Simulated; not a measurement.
Recipe of this trial structure of In2SbN3: species swapped into a database cell of Hf2Sb3Te (Cm, No. 8), with In on the Hf sites, N on the Sb sites and Sb on the Te sites. Its size is a rough estimate.

```cif
data_structure
_symmetry_space_group_name_H-M 'Cm'
_symmetry_Int_Tables_number 8
_cell_length_a 9.3864
_cell_length_b 3.2503
_cell_length_c 7.7037
_cell_angle_alpha 90.000
_cell_angle_beta 119.059
_cell_angle_gamma 90.000
_cell_volume 205.45
loop_
_atom_site_label
_atom_site_type_symbol
_atom_site_symmetry_multiplicity
_atom_site_Wyckoff_symbol
_atom_site_fract_x
_atom_site_fract_y
_atom_site_fract_z
_atom_site_occupancy
In1 In 2 a 0.65475 0.50000 0.18922 1
In2 In 2 a 0.34498 0.50000 0.81313 1
Sb1 Sb 2 a 0.90800 0.50000 0.11278 1
N1 N 2 a 0.85413 0.00000 0.47148 1
N2 N 2 a 0.14557 0.00000 0.52933 1
N3 N 2 a 0.09256 0.50000 0.88406 1
```

Method: DFT PBE, scalar-relativistic, plane waves, PAW. Cutoff 420 eV, Gaussian smearing, Γ-centred meshes. Cell and atoms relax first on a coarse mesh, the cell is then made exact in the group found at 0.06 to 0.08 Å, and last on a converged mesh; the steps can't lower the symmetry of their start. No spin polarisation.

A guess keeps its type if space group and coordination stay and the shape of the cell changes little (axis ratios within about 15 %, angles within 6°); the volume may change.

Question: Will the relaxed cell still be of the starting type?

Answer: It doesn't keep its type. The symmetry stays Cm (No. 8). The volume per atom grows by 77.8 %, from 17.1 to 30.4 Å³. The shortest distance goes from 2.55 Å (N–N) to 1.10 Å (N–N). Counting neighbours within 15 % of an atom's shortest distance, the start has In 9, N 6, Sb 6 and the end In 2/5, N 1/2, Sb 2. In detail, at the end In on its first site has 1 Sb at 3.00 Å, 2 N at 3.17 Å, 2 In at 3.18 Å, 1 In at 3.50 Å, 2 Sb at 3.67 Å and 1 N at 3.94 Å; Sb is surrounded by 2 N at 2.15 Å, 1 In at 3.00 Å, 2 Sb at 3.18 Å, 1 In at 3.42 Å and 4 In at 3.61–3.67 Å; around N on its first site lies 1 N at 1.10 Å; 3 more sites not described.

```cif
data_structure
_symmetry_space_group_name_H-M 'Cm'
_symmetry_Int_Tables_number 8
_cell_length_a 10.9230
_cell_length_b 3.1785
_cell_length_c 11.6685
_cell_angle_alpha 90.000
_cell_angle_beta 115.628
_cell_angle_gamma 90.000
_cell_volume 365.26
loop_
_atom_site_label
_atom_site_type_symbol
_atom_site_symmetry_multiplicity
_atom_site_Wyckoff_symbol
_atom_site_fract_x
_atom_site_fract_y
_atom_site_fract_z
_atom_site_occupancy
In1 In 2 a 0.61096 0.50000 0.17602 1
In2 In 2 a 0.93185 0.00000 0.84452 1
Sb1 Sb 2 a 0.77510 0.50000 0.02553 1
N1 N 2 a 0.97825 0.00000 0.50777 1
N2 N 2 a 0.07371 0.00000 0.49706 1
N3 N 2 a 0.13012 0.50000 0.94910 1
```

The zero of energy is the elements' standard structures at the same level (N₂ as a molecule); no fitted shifts are applied.

Question: At what energy does it end?

Answer: +0.40 eV/atom. It can't be a ground state, since the elements alone are lower.

The last run used a 10×10×4 mesh (in the run's order of axes) for its 6-atom cell and Gaussian smearing of 0.10 eV. No dispersion correction is applied, so the spacing and binding between layers, chains or molecules are poorly described. These runs have no spin–orbit coupling, which can matter for Sb. Symmetry constrained the relaxation, so the result can be a saddle point. Another cell of the same search, in P1, lies 88 meV/atom lower, so this cell isn't the stable form at this level.

In counts of neighbours, a slash parts the counts of unlike sites.

Run times: 5 of the runs behind this (inputs of 6 atoms; 1 unconverged or failed) lasted 55 s to 21 min of wall time each (median 2.3 min), on 1 to 4 threads of Arm Neoverse V2. Launch command of the longest: `dft run input.yaml --threads 1 --pin off --max-ram 2560MiB --backend cpu --events-out ev --progress --plain --runs-dir out`. The hosts were shared, and the program was a development build.
